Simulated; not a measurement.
A relaxation of cell and atoms of PtSSe as a Janus 1T monolayer with the program, at the level LDA. The starting cell comes from a relaxation with PBE.

```yaml
crystal:
  lattice:
    - [3.660440057, 0.0, 0.0]
    - [-1.8302200285, 3.1700340784, 0.0]
    - [0.0, 0.0, 29.8735123864]
  atoms:
    - { symbol: Pt, position: [0.0, 0.0, 0.3027295048] }
    - { symbol: S, position: [0.3333333333, 0.6666666667, 0.3430621048] }
    - { symbol: Se, position: [0.6666666667, 0.3333333333, 0.2580190857] }
  periodic: [true, true, false]
kpoints:
  mp_grid: { grid: [12, 12, 1] }
hamiltonian:
  xc: lda
scf:
  occupations: { method: fermi_dirac, width: 0.02 }
relax:
  f_tol: 0.005
  cell: {}
```

The trajectory has 6 recorded frames, each with positions in Å and forces in eV/Å. The last, and any step after a large change of cell, is solved on a basis re-selected at its cell; pressure is positive in compression.

Step 1: energy 0.0 meV/atom from step 1, largest force component 0.704 eV/Å
```xyz
3
Lattice="3.6604 0.0000 0.0000 -1.8302 3.1700 0.0000 0.0000 0.0000 29.8735" Properties=species:S:1:pos:R:3:forces:R:3 pbc="T T F"
Pt    0.0000    0.0000    9.0436    0.0000    0.0000   -0.0497
S     0.0000    2.1134   10.2485    0.0000    0.0000   -0.6545
Se    1.8302    1.0567    7.7079    0.0000    0.0000    0.7034
```

Step 2: energy -15.6 meV/atom from step 1, largest force component 0.622 eV/Å
```xyz
3
Lattice="3.6065 0.0000 0.0000 -1.8033 3.1233 0.0000 0.0000 0.0000 29.8735" Properties=species:S:1:pos:R:3:forces:R:3 pbc="T T F"
Pt    0.0000    0.0000    9.0344    0.0000    0.0000    0.3070
S     0.0000    2.0822   10.1929    0.0000    0.0000    0.3157
Se    1.8033    1.0411    7.7727    0.0000    0.0000   -0.6216
```

Q: Estimate where the relaxation ends.

A:
Step 3: energy -22.0 meV/atom from step 1, largest force component 0.057 eV/Å
```xyz
3
Lattice="3.5986 0.0000 0.0000 -1.7993 3.1165 0.0000 0.0000 0.0000 29.8735" Properties=species:S:1:pos:R:3:forces:R:3 pbc="T T F"
Pt    0.0000    0.0000    9.0427    0.0000    0.0000    0.0570
S     0.0000    2.0777   10.2295    0.0000    0.0000   -0.0427
Se    1.7993    1.0388    7.7278    0.0000    0.0000   -0.0148
```

Step 4: energy -22.2 meV/atom from step 1, largest force component 0.018 eV/Å
```xyz
3
Lattice="3.5916 0.0000 0.0000 -1.7958 3.1104 0.0000 0.0000 0.0000 29.8735" Properties=species:S:1:pos:R:3:forces:R:3 pbc="T T F"
Pt    0.0000    0.0000    9.0445    0.0000    0.0000    0.0174
S     0.0000    2.0736   10.2321    0.0000    0.0000   -0.0136
Se    1.7958    1.0368    7.7235    0.0000    0.0000   -0.0043
```

Step 5: energy -22.2 meV/atom from step 1, largest force component 0.001 eV/Å
```xyz
3
Lattice="3.5905 0.0000 0.0000 -1.7952 3.1094 0.0000 0.0000 0.0000 29.8735" Properties=species:S:1:pos:R:3:forces:R:3 pbc="T T F"
Pt    0.0000    0.0000    9.0451    0.0000    0.0000    0.0009
S     0.0000    2.0730   10.2321    0.0000    0.0000   -0.0006
Se    1.7952    1.0365    7.7228    0.0000    0.0000   -0.0007
```

Step 6: energy -22.1 meV/atom from step 1, largest force component 0.001 eV/Å
```xyz
3
Lattice="3.5905 0.0000 0.0000 -1.7952 3.1094 0.0000 0.0000 0.0000 29.8735" Properties=species:S:1:pos:R:3:forces:R:3 pbc="T T F"
Pt    0.0000    0.0000    9.0451    0.0000    0.0000    0.0008
S     0.0000    2.0730   10.2321    0.0000    0.0000   -0.0005
Se    1.7952    1.0365    7.7228    0.0000    0.0000   -0.0009
```

In 5 steps the area changed by -3.8 %; between the first SCF and the last, each on a basis chosen for its cell, the energy fell by 22.1 meV an atom. At the end: in-plane lattice: a = 3.590 Å, b = 3.590 Å, γ = 120.0°; thickness between the outer nuclei 2.51 Å. Pt is surrounded by 3 S at 2.39 Å and 3 Se at 2.46 Å; S is surrounded by 3 Pt at 2.39 Å; Se is surrounded by 3 Pt at 2.46 Å.

Wall time 20 s on 1 × NVIDIA H100 80GB HBM3 with 2 threads of AMD EPYC 7R13 Processor (Zen 3), with other jobs on the host, load about 2.4 per core; peak host memory 1.3 GiB.

No spin polarisation. The prototype was imposed, so other structures may be more stable.
